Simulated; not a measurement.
NiAs-type NiO

Level of theory: DFT, PBE, scalar-relativistic, collinear spin; plane waves to 420 eV with PAW datasets, Γ-centred 12×12×8 mesh, 0.05 eV Gaussian smearing; PAW files: the program's generated set soft_2.

```
Ni O
1.0
     2.91310    0.00000    0.00000
    -1.45655    2.52282    0.00000
     0.00000    0.00000    5.05522
Ni O
2 2
Direct
  0.00000 0.00000 0.00000
  0.00000 0.00000 0.50000
  0.33333 0.66667 0.25000
  0.66667 0.33333 0.75000
```

The start was a prototype's sites filled with these elements. The Crystallography Open Database lists the compound in space group Fm-3m (rock salt), so this is a trial structure.

Magnetic state: antiferromagnetic, site spin moments Ni 1.33, -1.33 μB.

The geometry was relaxed with PBE and stays fixed; the gap of the first row includes a band path, the others are on their meshes. A negative pressure means that the level wants a smaller cell.

| level | k-mesh | gap (eV) | P (GPa) | largest spin moment (μB) | rough cost (core-min) |
| --- | --- | --- | --- | --- | --- |
| PBE | 12×12×8 | 0.76 | 0.0 | 1.33 | – |
| PBE with spin–orbit coupling, moments started along [001] | 12×12×8 | 0.76 | 0.0 | 1.29 | 2.3 |
| HSE06 | 6×6×4 | 4.29 | -2.4 | 1.67 | 2.2 |
| r²SCAN | 12×12×8, 500 eV | 2.22 | -4.3 | 1.56 | 1.4 |

**Question.** Give the gap, the largest spin moment and the pressure for PBEsol (12×12×8).

**Answer.** Gap 0.52 eV, pressure -10.4 GPa, largest spin moment 1.27 μB.

**Question.** What do the gap, the largest spin moment and the pressure become under LDA (12×12×8)?

**Answer.** Gap 0.23 eV, pressure -19.3 GPa, largest spin moment 1.14 μB.

**Why the levels differ.**

To first order a pressure P at this geometry moves the equilibrium volume by ΔV/V ≈ P/B0, with B0 = 187 GPa from PBE's equation of state: r²SCAN −4.33/187.3 = −2.3 %, about 9.1 Å³/atom; PBEsol −10.36/187.3 = −5.5 %, about 8.8 Å³/atom; LDA −19.28/187.3 = −10.3 %, about 8.3 Å³/atom; HSE06 −2.42/187.3 = −1.3 %, about 9.2 Å³/atom (from 9.29). These are estimates, not relaxations, and those over 6 % overshoot where the cell shrinks, since it stiffens.

The pressures rise from LDA over PBEsol to PBE. The gradient terms favour an uneven density and so weaken the binding; PBEsol's are smaller than PBE's, and LDA has none.

Spin–orbit coupling leaves the gap on the mesh nearly as it is, so the states at the edges carry little orbital momentum on heavy atoms, or both edges shift alike.

HSE06 widens the gap from 0.76 to 4.29 eV (meshes differ): its quarter of short-range exact exchange removes part of the self-interaction that holds occupied states too high in PBE.

Site moments are integrated over atomic spheres, and over Gaussian weights of 0.5 Å with spin–orbit coupling, which catches less, so rows with and without it don't compare exactly; the coupling itself also lowers spin moments.

Semilocal functionals underestimate band gaps, commonly by a third or more.

Levels after the first row that show no cost went on from its state.

Open d and f shells can converge to several self-consistent states; this is the one that the run reached.

The hybrid's mesh is coarser. The hybrid's pressure is less tightly converged. Pressures are a third of the stress tensor's trace; costs are rough, on shared cores (Arm Neoverse V1).
